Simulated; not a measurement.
# LaSi (CsCl type): equation of state

Aim: the bulk modulus of LaSi (CsCl type) from energies at several volumes around the relaxed one. The cell was built by placing the elements on the sites of a structure type; the runs don't test whether it is the stable form.

Program: an electronic-structure code. Level of theory: DFT r²SCAN, scalar-relativistic, plane waves, PAW. These are calculated values, not measurements.

2 further runs of the same task are left out: 2 that didn't finish. Runs told in other sessions of the task aren't counted.

### 1 Starting point

The structure is cubic, space group Pm-3m (No. 221). The conventional cell has a = 3.731 Å, b = 3.731 Å, c = 3.731 Å, α = 90.00°, β = 90.00°, γ = 90.00°. La (site symmetry m-3m) has 8 Si at 3.23 Å in its first shell of neighbours. Around Si (site symmetry m-3m) lie 8 La at 3.23 Å.

Structure file:

```xyz
2
Lattice="3.7312 0.0000 0.0000 0.0000 3.7312 0.0000 0.0000 0.0000 3.7312" Properties=species:S:1:pos:R:3 pbc="T T T"
La    0.0000    0.0000    0.0000
Si    1.8656    1.8656    1.8656
```

This cell comes from an earlier session at r²SCAN: 25.973 Å³/atom at 0.00 GPa, on a 10×10×10 mesh.

Volume factors to run: 0.980, 1.020, 0.960, 1.040, 1.070.

### 2 Scaling the volume by 0.980

Contents of input.yaml:

```yaml
crystal:
  lattice:
    - [3.7061814302, 0.0, 0.0]
    - [0.0, 3.7061814302, 0.0]
    - [0.0, 0.0, 3.7061814302]
  atoms:
    - { symbol: La, position: [0.0, 0.0, 0.0] }
    - { symbol: Si, position: [0.5, 0.5, 0.5] }
basis:
  ecutwfc: 500
  ecutrho_ratio: 4
kpoints:
  mp_grid: { grid: [10, 10, 10] }
hamiltonian:
  xc: r2scan
scf:
  occupations: { method: gaussian, width: 0.05 }
output:
  forces: true
  stress: true
  eigenvalues: true
```

Started as:

```console
dft run input.yaml --threads 2 --pin off --max-ram 2662MiB --backend cpu --events-out ev --progress --plain --runs-dir out
```

After this run come: At 1.020 of the relaxed volume; Scaling the volume by 0.960; Volume × 1.040; Volume × 1.070.

Q: Predict the outcome of this session. Wanted: V0; B0; B0′; scatter of the fit.

As calculated:

```
          quantity           value
                V0  25.971 Å³/atom
                B0          62 GPa
               B0′             3.4
scatter of the fit  0.002 meV/atom
```

**Reading.** A third-order Birch–Murnaghan fit puts the minimum at 25.97 Å³/atom with a bulk modulus of 62 GPa. One per cent of compression takes about 0.62 GPa. These are values at 0 K without zero-point motion.

Timing: 6 of the runs behind this (r2SCAN single point; inputs of 2 atoms) took 2.7 to 12 s of wall time each (median 3 s), on 2 threads of Arm Neoverse V2. The hosts were shared, so the times are rough. The program was a development build.
